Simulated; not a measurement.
The numbers come from plane-wave PAW DFT: r2SCAN, no spin polarisation, 500 eV, 6×6×6 Γ-centred k points, fermi-dirac occupations (width 0.0281 eV). Nothing was relaxed.

Computed maps in the lattice plane spanned by a (left to right, 5.33 Å, 16 points from zero) and b (bottom to top, 5.33 Å, 16 points from zero), 90° apart, at height 0.500 along c. The fields are smooth PAW ones with compensation charges, not the true ones near nuclei.

Valence density. Digits on a logarithmic scale: 0 up to 0.03 e/Å³, each further digit a factor of 1.6, 9 from 1.3 e/Å³ up:
```
4455655444322334
4569996543211123
4599999542100013
4699999642100012
4599999543100012
4569996543211123
4455655444332234
4444444444444444
4433223444556554
4321112345699965
4310001245999995
4210001246999996
4210001345999995
4321112345699965
4432233444556554
4444444444444444
```

Problem. The cell is ZnCu2GeS4. Which atoms lie within 0.2 Å of this plane, and where (fractions of a and b)?

Solution. Cu at (0.25, 0.75), Cu at (0.75, 0.25). The whole cell:
```
CELL_PARAMETERS angstrom
0.00000 5.33383 0.00000
5.33383 0.00000 0.00000
2.66691 2.66691 -5.25056
ATOMIC_POSITIONS crystal
Cu 0.25000 0.75000 0.50000
Cu 0.75000 0.25000 0.50000
Ge 0.50000 0.50000 0.00000
Zn 0.00000 0.00000 0.00000
S 0.37940 0.37940 0.75260
S 0.62060 0.13200 0.24740
S 0.86800 0.86800 0.75260
S 0.13200 0.62060 0.24740
```

Origin: a known structure type with other elements, at an estimated volume, so it need not be a known compound.

Timing: the run behind this (8 atoms in its input) took 3.2 min (wall time) on one thread (processor not recorded). The program was a development build.
